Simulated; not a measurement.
# MoC: the cost of one run

Program: an electronic-structure code. Level of theory: DFT LDA, scalar-relativistic, plane waves, PAW. These are calculated values, not measurements.

## 1. The structure to begin with

It takes space group P-6m2 (No. 187, hexagonal). The conventional cell has a = 2.912 Å, b = 2.912 Å, c = 2.820 Å, α = 90.00°, β = 90.00°, γ = 120.00°. Mo (site symmetry -6m2) is surrounded by 6 C at 2.19 Å. C (site symmetry -6m2) is surrounded by 6 Mo at 2.19 Å.

Structure file:

```
Mo C
1.0
     2.91199    0.00000    0.00000
    -1.45600    2.52186    0.00000
     0.00000    0.00000    2.82038
Mo C
1 1
Direct
  0.00000 0.00000 0.00000
  0.33333 0.66667 0.50000
```

Source of the structure: the Materials Project (structure only).

## 2. A first look at the start

input.yaml

```yaml
crystal:
  lattice:
    - [2.9119914325, 0.0, 0.0]
    - [-1.4559957163, 2.5218585562, 0.0]
    - [0.0, 0.0, 2.82037804]
  atoms:
    - { symbol: Mo, position: [0.0, 0.0, 0.0] }
    - { symbol: C, position: [0.33333333, 0.66666667, 0.5] }
basis:
  ecutwfc: 420
kpoints:
  mp_grid: { grid: [9, 9, 6] }
hamiltonian:
  xc: lda
scf:
  occupations: { method: gaussian, width: 0.1 }
output:
  forces: true
  stress: true
  eigenvalues: true
```

What time and memory should one allow on 1 thread of an Arm CPU, shared host?

About 1.1 s, with a peak of 0.27 GiB.
